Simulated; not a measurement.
Computed with an electronic-structure code, DFT PBE, scalar-relativistic, plane waves, PAW, and for the lanthanide a 4f-in-core norm-conserving potential. Settings: cutoff 690 eV, Γ-centred meshes spaced at most about 0.3 Å⁻¹, and about 0.25 Å⁻¹ or finer for metals (2π included), Gaussian smearing. No spin polarisation.

Temperature and zero-point effects are left out.

Question: Which of these relaxed structures of Tm2CdC2 is the lowest in energy?
1.

```cif
data_structure
_symmetry_space_group_name_H-M 'P-6m2'
_symmetry_Int_Tables_number 187
_cell_length_a 3.7139
_cell_length_b 3.7139
_cell_length_c 7.0444
_cell_angle_alpha 90.000
_cell_angle_beta 90.000
_cell_angle_gamma 120.000
_cell_volume 84.15
loop_
_atom_site_label
_atom_site_type_symbol
_atom_site_symmetry_multiplicity
_atom_site_Wyckoff_symbol
_atom_site_fract_x
_atom_site_fract_y
_atom_site_fract_z
_atom_site_occupancy
Tm1 Tm 2 i 0.66667 0.33333 0.20078 1
Cd1 Cd 1 b 0.00000 0.00000 0.50000 1
C1 C 1 a 0.00000 0.00000 0.00000 1
C2 C 1 d 0.33333 0.66667 0.50000 1
```

2.

```cif
data_structure
_symmetry_space_group_name_H-M 'P6/mmm'
_symmetry_Int_Tables_number 191
_cell_length_a 4.5559
_cell_length_b 4.5559
_cell_length_c 5.5076
_cell_angle_alpha 90.000
_cell_angle_beta 90.000
_cell_angle_gamma 120.000
_cell_volume 99.00
loop_
_atom_site_label
_atom_site_type_symbol
_atom_site_symmetry_multiplicity
_atom_site_Wyckoff_symbol
_atom_site_fract_x
_atom_site_fract_y
_atom_site_fract_z
_atom_site_occupancy
Tm1 Tm 2 c 0.33333 0.66667 0.00000 1
Cd1 Cd 1 b 0.00000 0.00000 0.50000 1
C1 C 2 e 0.00000 0.00000 0.12591 1
```

3.

```cif
data_structure
_symmetry_space_group_name_H-M 'P-3m1'
_symmetry_Int_Tables_number 164
_cell_length_a 4.2602
_cell_length_b 4.2602
_cell_length_c 5.2984
_cell_angle_alpha 90.000
_cell_angle_beta 90.000
_cell_angle_gamma 120.000
_cell_volume 83.28
loop_
_atom_site_label
_atom_site_type_symbol
_atom_site_symmetry_multiplicity
_atom_site_Wyckoff_symbol
_atom_site_fract_x
_atom_site_fract_y
_atom_site_fract_z
_atom_site_occupancy
Tm1 Tm 2 d 0.66667 0.33333 0.28570 1
Cd1 Cd 1 a 0.00000 0.00000 0.00000 1
C1 C 2 d 0.66667 0.33333 0.75231 1
```

Answer: 3. The next of these, cell 1, lies 199 meV/atom higher. Forms: cell 3 P-3m1; cell 1 P-6m2; cell 2 P6/mmm. Counting C atoms around Cd and Tm (those within 1.25 times the shortest such distance or 1.15 times the sum of covalent radii, 1.27 where that leaves under three; a plus sign parts nearer from farther groups; the shortest distance is added where it exceeds 1.18 times the sum of covalent radii): cell 3 has Tm 4+1, Cd 6 from 2.8 Å; cell 1 has Tm 3+3, Cd 3; cell 2 has Tm 6, Cd 2. Cell 2 holds C–C pairs (shortest 1.39 Å) (bonds between like non-metal atoms; other contacts aren't counted). All come from invented guesses. Even the lowest of the cells shown lies +0.17 eV/atom against the elements.

Cells relaxed within their symmetry can be saddle points. Some structure types and database cells were kept out of the candidates from the start, so a known form may be missing.

The lanthanide is trivalent by construction, without f bands, f moments or other valences. The reference runs of the other elements, and any phases without the lanthanide, used 420 eV, which shifts energies against them by under 10 meV/atom. The lanthanide's reference is the lowest of its hcp, dhcp and fcc cells.
